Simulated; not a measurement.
**Sn4Se4 sheet: levels of theory**

Aim: for Sn4Se4 sheet, compare levels of theory; the runs are relaxing the atoms and single point.

Method: DFT PBE+D3(BJ), scalar-relativistic, plane waves, PAW, and further levels as typed in the inputs.

1 further run of the same task is left out (it didn't finish).

## (1) Starting point

It takes space group P2_1/m (No. 11, monoclinic). The conventional cell has a = 4.460 Å, b = 4.190 Å, c = 26.611 Å, α = 90.00°, β = 90.00°, γ = 90.00°. Around Sn (site symmetry m) lie 3 Se at 2.69 to 2.83 Å. Around Se (site symmetry m) lie 3 Sn at 2.69 to 2.83 Å.

Structure file:

```cif
data_structure
_symmetry_space_group_name_H-M 'P 1'
_symmetry_Int_Tables_number 1
_cell_length_a 4.1900
_cell_length_b 4.4600
_cell_length_c 26.6107
_cell_angle_alpha 90.000
_cell_angle_beta 90.000
_cell_angle_gamma 90.000
_cell_volume 497.28
loop_
_atom_site_label
_atom_site_type_symbol
_atom_site_fract_x
_atom_site_fract_y
_atom_site_fract_z
_atom_site_occupancy
Sn1 Sn 0.25000 0.40900 0.33821 1
Se1 Se 0.75000 0.98400 0.34679 1
Se2 Se 0.25000 0.48400 0.43863 1
Sn2 Sn 0.75000 0.90900 0.44721 1
Sn3 Sn 0.25000 0.09100 0.55279 1
Se3 Se 0.75000 0.51600 0.56137 1
Se4 Se 0.25000 0.01600 0.65321 1
Sn4 Sn 0.75000 0.59100 0.66179 1
```

## (2) Relaxing the atoms: Sn4Se4 sheet, no spin

input.yaml

```yaml
crystal:
  lattice:
    - [4.19, 0.0, 0.0]
    - [0.0, 4.46, 0.0]
    - [0.0, 0.0, 26.61068]
  atoms:
    - { symbol: Sn, position: [0.25, 0.409, 0.338210072] }
    - { symbol: Se, position: [0.75, 0.984, 0.3467930921] }
    - { symbol: Se, position: [0.25, 0.484, 0.4386314066] }
    - { symbol: Sn, position: [0.75, 0.909, 0.4472144267] }
    - { symbol: Sn, position: [0.25, 0.091, 0.5527855733] }
    - { symbol: Se, position: [0.75, 0.516, 0.5613685934] }
    - { symbol: Se, position: [0.25, 0.016, 0.6532069079] }
    - { symbol: Sn, position: [0.75, 0.591, 0.661789928] }
  periodic: [true, true, false]
scf:
  occupations: { method: gaussian, width: 0.02 }
  n_extra_bands: 6
output:
  forces: true
  stress: false
  write_density: true
  write_potential: true
  elf: true
  volumetric_format: npy
kpoints:
  mp_grid: { grid: [10, 10, 1] }
hamiltonian:
  xc: pbe
  dispersion: d3bj
relax:
  f_tol: 0.006
  max_steps: 100
```

Started as:

```
$ dft run input.yaml --threads 4 --pin off --max-ram 16384MiB --backend cpu --events-out ev --progress --plain --runs-dir out
```

Standard output:

```text
Warning: crystal.periodic: the lattice vector that does not repeat stood 0.000° off the slab's normal, 26.611 Å along it as the deck builds it. The run solves the slab on a vector along the normal, 41.021 Å long, with every atom where it was (on the deck's vector they left 18.00 Å outside them, and the widest stretch free of ions among them is 2.81 Å). A fractional position that the run reports is one of the run's cell, which starts as this one, and not of the deck's: it goes into a deck with that cell's vectors. The slab on that cell runs as it stands in a deck that lists each atom with its symbol and moment, types crystal.periodic and leaves out crystal.checkpoint, crystal.saddle_side, crystal.structure_sha256, crystal.space_group, crystal.setting, crystal.reduce_to_primitive, crystal.supercell, crystal.defects and each atom's wyckoff. Where those keys changed the vectors of the plane, lay the indices of each lattice_plane and lattice_line anew on these rows. Along the normal they count this vector already. An outside_sphere can name other atoms there (type this run's as sites). In the order of the run's atom list the slab is: crystal.lattice: [[4.19, 0.0, 0.0], [0.0, 4.46, 0.0], [0.0, 0.0, 41.02136000492416]]; position: [0.25, 0.4089999999999999, 0.21939789411391056]; position: [0.75, 0.9839999999999999, 0.22496572514845578]; position: [0.25, 0.484, 0.28454151684832873]; position: [0.75, 0.909, 0.2901093478828739]; position: [0.25, 0.091, 0.35859366919909696]; position: [0.75, 0.5159999999999999, 0.3641615002336422]; position: [0.25, 0.016, 0.42373729193351506]; position: [0.75, 0.5909999999999999, 0.4293051229680603];
Warning: RAYON_NUM_THREADS=4 ignored (pool sized by the plan → 4); use --threads N
crystal.periodic: the lattice vector that does not repeat stood 0.000° off the slab's normal, 26.611 Å along it as the deck builds it. The run solves the slab on a vector along the normal, 41.021 Å long, with every atom where it was (on the deck's vector they left 18.00 Å outside them, and the widest stretch free of ions among them is 2.81 Å). A fractional position that the run reports is one of the run's cell, which starts as this one, and not of the deck's: it goes into a deck with that cell's vectors. The slab on that cell runs as it stands in a deck that lists each atom with its symbol and moment, types crystal.periodic and leaves out crystal.checkpoint, crystal.saddle_side, crystal.structure_sha256, crystal.space_group, crystal.setting, crystal.reduce_to_primitive, crystal.supercell, crystal.defects and each atom's wyckoff. Where those keys changed the vectors of the plane, lay the indices of each lattice_plane and lattice_line anew on these rows. Along the normal they count this vector already. An outside_sphere can name other atoms there (type this run's as sites). In the order of the run's atom list the slab is: crystal.lattice: [[4.19, 0.0, 0.0], [0.0, 4.46, 0.0], [0.0, 0.0, 41.02136000492416]]; position: [0.25, 0.4089999999999999, 0.21939789411391056]; position: [0.75, 0.9839999999999999, 0.22496572514845578]; position: [0.25, 0.484, 0.28454151684832873]; position: [0.75, 0.909, 0.2901093478828739]; position: [0.25, 0.091, 0.35859366919909696]; position: [0.75, 0.5159999999999999, 0.3641615002336422]; position: [0.25, 0.016, 0.42373729193351506]; position: [0.75, 0.5909999999999999, 0.4293051229680603];
scf.n_extra_bands = 6 over 60 filled bands (N_el = 120.0): the run solves 66 bands
Engine: dft, x86_64-unknown-linux-gnu
Pseudopotentials: kind: paw
Pseudopotential: Sn, paw, valence charge 14, recommended cutoff 420 eV (normal), Sn.paw
Pseudopotential: Se, paw, valence charge 16, recommended cutoff 420 eV (normal), Se.paw
Functional definition: PBE
  parameter kappa = 0.804
  parameter beta = 0.06672455060314922
  exchange = pbe_x(kappa = kappa, mu = beta*pi^2/3)
  correlation = pbe_c(beta = beta)
Crystal: 8 atoms, lattice volume = 766.583 Å³
Basis set: ecut = 420 eV, 14985 PW (Γ), exchange–correlation on 60×60×576 points (8 copies of the dense FFT grid, shifted against one another)
Bands: 66, of which v1, the nominal top of the filled ones, is band 60 counted from 1 (59 counted from 0)
Symmetry: 4 space group operations
Space group: P21/m (ITA 11), of the structure as read, at distance tolerance 9.2e-5 Å
k-points: 36 of 100
Non-local potential: Sn, projectors of the file, l = 0: 2, l = 1: 2, l = 2: 2, l = 3: 2
Non-local potential: Se, projectors of the file, l = 0: 2, l = 1: 2, l = 2: 3, l = 3: 1
PAW form: soft (Blöchl's): semilocal exchange-correlation on the pseudo side does not see the compensation charge
PAW one-centre angular grid: Sn, 590 points (default); XC on 64 Gauss nodes
PAW one-centre angular grid: Se, 590 points (default); XC on 64 Gauss nodes
Initial density: superposition of atomic densities (neutral atoms: chi_scale 0, normalization atom), corrected by the library's trained network
Initial wavefunctions: pseudopotential atomic-orbital guess
Functional: x = pbe(κ = 0.804, μ = 0.2195149727645171), c = pbe(β = 0.06672455060314922)
SCF iter   1: F=—  HF=-45978.797384 eV  |F-HF|=—  |Δ(HF+E_count)|=         —  Δρ=8.73e-4  dr2=1.42e-2  ethr=1.77e-3  ⟨swp⟩=12.1  Hψ=12594  notcnv=0
preconditioner: auto → Resta (q_TF=auto, 2.003 Å⁻¹)  ε∞=1.6  [insulator: Δε(μ)=0.938 eV  Ē_g=15.662 eV  σ=0.020 eV  W_gap=1.00  n_scr=98 (ndim 8)  ℏωp=12.0 eV  f_vac=0.697  D(μ)=0.00/eV (n_scr^D=0)  ε∞_Penn≈1.6  vacuum switching on, ρ_ref=1.8e-2 e/Å³]
SCF iter   2: F=—  HF=-45978.793237 eV  |F-HF|=—  |Δ(HF+E_count)|=   4.15e-3  Δρ=5.06e-4  dr2=2.16e-2  ethr=1.18e-5  ⟨swp⟩=4.6  Hψ=6345  notcnv=0  defer=61
SCF iter   3: F=—  HF=-45978.791722 eV  |F-HF|=—  |Δ(HF+E_count)|=   1.52e-3  Δρ=3.57e-4  dr2=6.29e-3  ethr=1.18e-5  ⟨swp⟩=3.3  Hψ=3042  notcnv=0  defer=61
SCF iter   4: F=—  HF=-45978.791378 eV  |F-HF|=—  |Δ(HF+E_count)|=   3.44e-4  Δρ=1.59e-4  dr2=5.74e-4  ethr=5.24e-6  ⟨swp⟩=2.7  Hψ=2918  notcnv=0  defer=61
SCF iter   5: F=—  HF=-45978.791580 eV  |F-HF|=—  |Δ(HF+E_count)|=   2.03e-4  Δρ=5.84e-5  dr2=5.95e-5  ethr=4.78e-7  ⟨swp⟩=3.4  Hψ=4105  notcnv=0  defer=61
SCF iter   6: F=—  HF=-45978.791596 eV  |F-HF|=—  |Δ(HF+E_count)|=   1.53e-5  Δρ=1.93e-5  dr2=3.25e-6  ethr=4.96e-8  ⟨swp⟩=3.3  Hψ=3893  notcnv=0  defer=61
SCF iter   7: F=-45978.791598 eV  HF=-45978.791598 eV  |F-HF|=1.73e-8  |Δ(HF+E_count)|=   2.68e-6  Δρ=4.57e-6  dr2=2.04e-7  ethr=7.50e-10  ⟨swp⟩=15.5  Hψ=26792  notcnv=0
SCF 1 converged in 7 iterations: F = -45978.791598 eV  dr2 = 2.04e-7
relax step   1: F+E_penalty+E_count = -45978.79159830 eV  Δ(F+E_penalty+E_count) = +0.000e0 eV  max|allowed force component| = 3.113e-1 eV/Å  Δτ_max = 0.0000 Å  (7 SCF iters, dr2 threshold 9.00e-7 eV, accepted)
[... from here on, the SCF cycles and remarks between the steps are left out ...]
relax step   2: F+E_penalty+E_count = -45978.73758207 eV  Δ(F+E_penalty+E_count) = +5.402e-2 eV  max|allowed force component| = 4.237e-1 eV/Å  Δτ_max = 0.1946 Å  (7 SCF iters, dr2 threshold 6.06e-6 eV, rejected (line search))
relax step   3: F+E_penalty+E_count = -45978.81511330 eV  Δ(F+E_penalty+E_count) = -2.352e-2 eV  max|allowed force component| = 4.815e-2 eV/Å  Δτ_max = 0.0586 Å  (8 SCF iters, accepted)
relax step   4: F+E_penalty+E_count = -45978.81514933 eV  Δ(F+E_penalty+E_count) = -3.603e-5 eV  max|allowed force component| = 5.960e-2 eV/Å  Δτ_max = 0.0596 Å  (7 SCF iters, dr2 threshold 1.45e-7 eV, accepted)
relax step   5: F+E_penalty+E_count = -45978.81698810 eV  Δ(F+E_penalty+E_count) = -1.839e-3 eV  max|allowed force component| = 1.239e-2 eV/Å  Δτ_max = 0.0305 Å  (6 SCF iters, dr2 threshold 2.22e-7 eV, accepted)
relax step   6: F+E_penalty+E_count = -45978.81712799 eV  Δ(F+E_penalty+E_count) = -1.399e-4 eV  max|allowed force component| = 6.553e-3 eV/Å  Δτ_max = 0.0200 Å  (7 SCF iters, accepted)
relax step   7: F+E_penalty+E_count = -45978.81715661 eV  Δ(F+E_penalty+E_count) = -2.863e-5 eV  max|allowed force component| = 9.100e-4 eV/Å  Δτ_max = 0.0044 Å  (6 SCF iters, accepted)
NSCF: frozen V_eff on 36 k-points
the band table was solved once a step of the walk had ended and its energy, with any forces and stress, was formed, with the checks that follow a solve (12937 applications of the Hamiltonian). They found nothing against the state; the energy, forces and stress were not computed again (output.eigenvalues in the input reference)
SCF converged after 6 iterations
Free energy (F): -45978.817157 eV
Harris-Foulkes:  -45978.817157 eV  (|F-HF|=1.90e-9)
Internal energy: -45978.817157 eV  (E = F + TS)
E sigma→0 (E₀):  -45978.817157 eV
Fermi energy:    -3.903749 eV
--- Per-component energies (eV) ---
  E_band       = -3471.788854
  E_kinetic    = 1214.684661
  E_local      = -472287.009618  (includes V_loc(G=0)·N_el)
  E_nonlocal   = -2514.142311
  E_hartree    = 235709.627530
  E_xc         = -1949.103231
  E_vxc        = -777.917993  (∫ρ·V_xc dr)
  E_paw        = -24179.015264  (= ΣΔE_a)
  E_vpaw       = -526.656160  (= ΣTr[D̂ρ^β])
  E_aug_tail   = -0.002362  (compensation charges beyond the density's cutoff)
  E_ewald      = 218028.523584
  E_disp       = -2.380145  (pairwise vdW)
  E_smearing   = -0.000000  (= −TS)
  E_closure    = 0.000000  (closes the sum)
  Σ components = -45978.817157   (vs F -45978.817157, Δ=0.00e0)
--- Forces (eV/Å), atoms counted from 1 ---
  atom   1  Sn     0.00000000     0.00030194    -0.00034509
  atom   2  Se     0.00000000    -0.00015727     0.00043467
  atom   3  Se     0.00000000     0.00003200     0.00063421
  atom   4  Sn     0.00000000     0.00006417    -0.00090995
  atom   5  Sn     0.00000000    -0.00006417     0.00090995
  atom   6  Se     0.00000000    -0.00003200    -0.00063421
  atom   7  Se     0.00000000     0.00015727    -0.00043467
  atom   8  Sn     0.00000000    -0.00030194     0.00034509
  max |Σ_I F_I| component: 5.42e-20 eV/Å
--- Band table (eV; the first three rows and the last of 36) ---
  k-point 0: bands = ["-51.6866", "-51.6865", "-51.6856", "-51.6855", "-51.6710", "-51.6708", "-51.6662", "-51.6661", "-51.6618", "-51.6617", "-51.5690", "-51.5690", "-51.5677", "-51.5677", "-51.5452", "-51.5452", "-51.5402", "-51.5402", "-51.5334", "-51.5334", "-25.6670", "-25.6616", "-25.6569", "-25.6496", "-25.6393", "-25.6346", "-25.6320", "-25.6191", "-25.6179", "-25.6113", "-25.6110", "-25.6018", "-25.5964", "-25.5936", "-25.5936", "-25.5813", "-25.5715", "-25.5698", "-25.5643", "-25.5643", "-17.9377", "-17.7186", "-16.8213", "-16.5918", "-11.2661", "-10.6071", "-9.4354", "-9.3404", "-8.7336", "-7.8158", "-7.5077", "-7.4473", "-7.1958", "-7.1488", "-6.2897", "-6.1831", "-6.1785", "-5.9495", "-4.8673", "-4.7503", "-3.2878", "-1.7929 (-1.7929°)", "-1.4205 (-1.4205°)", "-1.3116 (-1.3116°)", "-0.9194", "-0.7579"]
[... 3 lines left out ...]
  ° read free of the cell's end (the report's vacuum.weakly_bound_levels)
--- Relaxed structure (7 steps of the walk, 6 accepted, 0 SCFs on fresh bases) ---
  F+E_penalty+E_count = -45978.81715661 eV   max|allowed force component| = 9.100e-4 eV/Å
  cell:  # Å, volume = 766.5826 Å³
    - [4.19, 0.0, 0.0]
    - [0.0, 4.46, 0.0]
    - [0.0, 0.0, 41.02136000492416]
  atoms:
    - { symbol: Sn, position: [0.25, 0.4076039440840868, 0.21865883143433407] }
    - { symbol: Se, position: [0.75, 0.9836775049531233, 0.22475102206175848] }
    - { symbol: Se, position: [0.25, 0.4836481597936713, 0.2849110747169881] }
    - { symbol: Sn, position: [0.75, 0.9054947914587209, 0.29134349671721055] }
    - { symbol: Sn, position: [0.25, 0.09450520854127904, 0.35735952036476026] }
    - { symbol: Se, position: [0.75, 0.5163518402063285, 0.36379194236498275] }
    - { symbol: Se, position: [0.25, 0.01632249504687647, 0.42395199502021225] }
    - { symbol: Sn, position: [0.75, 0.5923960559159128, 0.43004418564763663] }
```

It took 2.3 min on 4 threads of Intel Xeon Platinum 8488C (Sapphire Rapids), shared host; peak memory 2.4 GiB.

The steps of the relaxation:

```
step  E - E(step 1) (eV/cell)  largest force component (eV/Å)
   1                   0.0000                          0.3113
   2                   0.0540                          0.4237
   3                  -0.0235                          0.0481
   4                  -0.0236                          0.0596
   5                  -0.0254                          0.0124
   6                  -0.0255                          0.0066
   7                  -0.0256                          0.0009
```

Step 1 is the start. Step 2 was tried and not accepted.

Density in a lattice plane of the grid's cell (edges 4.46 and 41.02 Å, at 0.250 of the third edge), which holds Sn and Se.

Ten even steps from ' ' (0.00 e/Å³) to '@' (6.36 e/Å³):
```
            
            
            
            
            
            
            
            
            
            
            
..          
##@@        
    ..==    
            
    ....    
            
            
            
            
```
Columns run along the first of these edges and rows up along the second, over one cell in 6 and 20 even steps from the bottom left corner. Atoms in the plane (fractional): Sn at (0.41, 0.22), Se at (0.48, 0.28), Sn at (0.09, 0.36), Se at (0.02, 0.42).

ELF in the same plane.

Values, 12 rows by 6 columns:
```
0.00 0.00 0.00 0.00 0.00 0.00
0.00 0.00 0.00 0.00 0.00 0.00
0.00 0.00 0.00 0.00 0.00 0.00
0.00 0.00 0.00 0.00 0.00 0.00
0.00 0.00 0.00 0.00 0.00 0.00
0.01 0.00 0.00 0.00 0.00 0.00
0.29 0.77 0.51 0.05 0.36 0.75
0.46 0.40 0.20 0.05 0.04 0.44
0.03 0.12 0.36 0.49 0.30 0.04
0.00 0.10 0.59 0.73 0.27 0.01
0.00 0.00 0.00 0.00 0.00 0.00
0.00 0.00 0.00 0.00 0.00 0.00
```
Columns run along the first of these edges and rows up along the second, over one cell in 6 and 12 even steps from the bottom left corner. Atoms in the plane (fractional): Sn at (0.41, 0.22), Se at (0.48, 0.28), Sn at (0.09, 0.36), Se at (0.02, 0.42).

Both are smooth fields of the valence electrons: close to the nuclei they are not physical.

The highest ELF values outside the cores: 0.85 beside Se, off the lines to its neighbours, 0.9 Å from Se; 0.83 outside the outer layer, 1.8 Å from Sn; 0.81 in the shell around Se, 0.9 Å from Se.

## (3) Single point: LDA

It takes the final geometry of step 2.

input.yaml

```yaml
crystal:
  lattice:
    - [4.19, 0.0, 0.0]
    - [0.0, 4.46, 0.0]
    - [0.0, 0.0, 41.0213600049]
  atoms:
    - { symbol: Sn, position: [0.25, 0.4076039441, 0.2186588314] }
    - { symbol: Se, position: [0.75, 0.983677505, 0.2247510221] }
    - { symbol: Se, position: [0.25, 0.4836481598, 0.2849110747] }
    - { symbol: Sn, position: [0.75, 0.9054947915, 0.2913434967] }
    - { symbol: Sn, position: [0.25, 0.0945052085, 0.3573595204] }
    - { symbol: Se, position: [0.75, 0.5163518402, 0.3637919424] }
    - { symbol: Se, position: [0.25, 0.016322495, 0.423951995] }
    - { symbol: Sn, position: [0.75, 0.5923960559, 0.4300441856] }
  periodic: [true, true, false]
scf:
  occupations: { method: gaussian, width: 0.01 }
  n_extra_bands: 6
output:
  eigenvalues: true
kpoints:
  mp_grid: { grid: [10, 10, 1] }
hamiltonian:
  xc: lda
```

Started as:

```
$ dft run input.yaml --threads 4 --pin off --max-ram 16384MiB --backend cpu --events-out ev --progress --plain --runs-dir out
```

Standard output, shortened:

```text
Warning: RAYON_NUM_THREADS=4 ignored (pool sized by the plan → 4); use --threads N
scf.n_extra_bands = 6 over 60 filled bands (N_el = 120.0): the run solves 66 bands
[...]
Pseudopotentials: kind: paw
Pseudopotential: Sn, paw, valence charge 14, recommended cutoff 420 eV (normal), Sn.paw
Pseudopotential: Se, paw, valence charge 16, recommended cutoff 420 eV (normal), Se.paw
Functional definition: SPW92
[...]
Crystal: 8 atoms, lattice volume = 766.583 Å³
Basis set: ecut = 420 eV, 14985 PW (Γ)
Bands: 66, of which v1, the nominal top of the filled ones, is band 60 counted from 1 (59 counted from 0)
Symmetry: 4 space group operations
Space group: P21/m (ITA 11), of the structure as read, at distance tolerance 9.2e-5 Å
k-points: 36 of 100
[...]
SCF iter   1: F=—  HF=-45053.957597 eV  |F-HF|=—  |Δ(HF+E_count)|=         —  Δρ=2.83e-3  dr2=4.16e-2  ethr=1.77e-3  ⟨swp⟩=12.3  Hψ=12674  notcnv=0
[...]
SCF iter   8: F=-45053.935181 eV  HF=-45053.935181 eV  |F-HF|=1.09e-8  |Δ(HF+E_count)|=   1.38e-7  Δρ=1.76e-6  dr2=2.41e-8  ethr=8.33e-11  ⟨swp⟩=13.3  Hψ=8107  notcnv=0
[...]
SCF converged after 8 iterations
Free energy (F): -45053.935181 eV
[...]
E sigma→0 (E₀):  -45053.935181 eV
Fermi energy:    -4.206435 eV
[...]
--- Band table (eV; the first three rows and the last of 36) ---
[...]
  ° read free of the cell's end (the report's vacuum.weakly_bound_levels)
```

It took 20 s on 4 threads of Intel Xeon Platinum 8488C (Sapphire Rapids), shared host; peak memory 2.3 GiB.

## (4) Single point: r2SCAN

It takes the final geometry of step 2.

input.yaml, as its differences from that of step 3:

```diff
@@ -23,2 +23,2 @@
 hamiltonian:
-  xc: lda
+  xc: r2scan
```

Started as:

```
$ dft run input.yaml --threads 4 --pin off --max-ram 16384MiB --backend cpu --events-out ev --progress --plain --runs-dir out
```

Standard output, shortened:

```text
Warning: RAYON_NUM_THREADS=4 ignored (pool sized by the plan → 4); use --threads N
scf.n_extra_bands = 6 over 60 filled bands (N_el = 120.0): the run solves 66 bands
[...]
Pseudopotentials: kind: paw
Pseudopotential: Sn, paw, valence charge 14, recommended cutoff 500 eV (meta_gga), Sn.paw
Pseudopotential: Se, paw, valence charge 16, recommended cutoff 500 eV (meta_gga), Se.paw
Functional definition: r2SCAN
[...]
Crystal: 8 atoms, lattice volume = 766.583 Å³
Basis set: ecut = 500 eV, 19495 PW (Γ), exchange–correlation on 128×144×1200 points (64 copies of the dense FFT grid, shifted against one another)
Bands: 66, of which v1, the nominal top of the filled ones, is band 60 counted from 1 (59 counted from 0)
Symmetry: 4 space group operations
Space group: P21/m (ITA 11), of the structure as read, at distance tolerance 9.2e-5 Å
k-points: 36 of 100
[...]
SCF iter   1: F=—  HF=-46070.302774 eV  |F-HF|=—  |Δ(HF+E_count)|=         —  Δρ=2.89e-3  dr2=9.09e-2  dr2_τ=1.49e-2  ethr=1.77e-3  ⟨swp⟩=11.9  Hψ=12367  notcnv=0
[...]
SCF iter   8: F=-46070.335185 eV  HF=-46070.335185 eV  |F-HF|=7.93e-8  |Δ(HF+E_count)|=   1.06e-6  Δρ=1.90e-6  dr2=4.53e-8  dr2_τ=1.44e-9  ethr=8.33e-11  ⟨swp⟩=13.7  Hψ=9020  notcnv=0
[...]
SCF converged after 8 iterations
Free energy (F): -46070.335185 eV
[...]
E sigma→0 (E₀):  -46070.335185 eV
Fermi energy:    -3.981706 eV
[...]
--- Band table (eV; the first three rows and the last of 36) ---
[...]
  ° read free of the cell's end (the report's vacuum.weakly_bound_levels)
```

Run time: 35 s. Hardware: 4 threads of Intel Xeon Platinum 8488C (Sapphire Rapids), shared host; peak memory 4 GiB.

## (5) Results

| step | level | energy (eV) | gap on the mesh (eV) | time |
| --- | --- | --- | --- | --- |
| 2 | PBE+D3(BJ) | -45978.817 | 0.89 | 2.3 min |
| 3 | LDA | -45053.935 | 0.81 | 20 s |
| 4 | r2SCAN | -46070.335 | 1.18 | 35 s |

Totals of different systems or levels have different zeros; only balanced differences at one level mean anything.

**Reading.** The gap on the mesh runs from 0.81 eV with LDA to 1.18 eV with r2SCAN.

The gaps are Kohn-Sham values of a semilocal functional, not quasiparticle or optical gaps. Such gaps usually fall short of the measured ones.
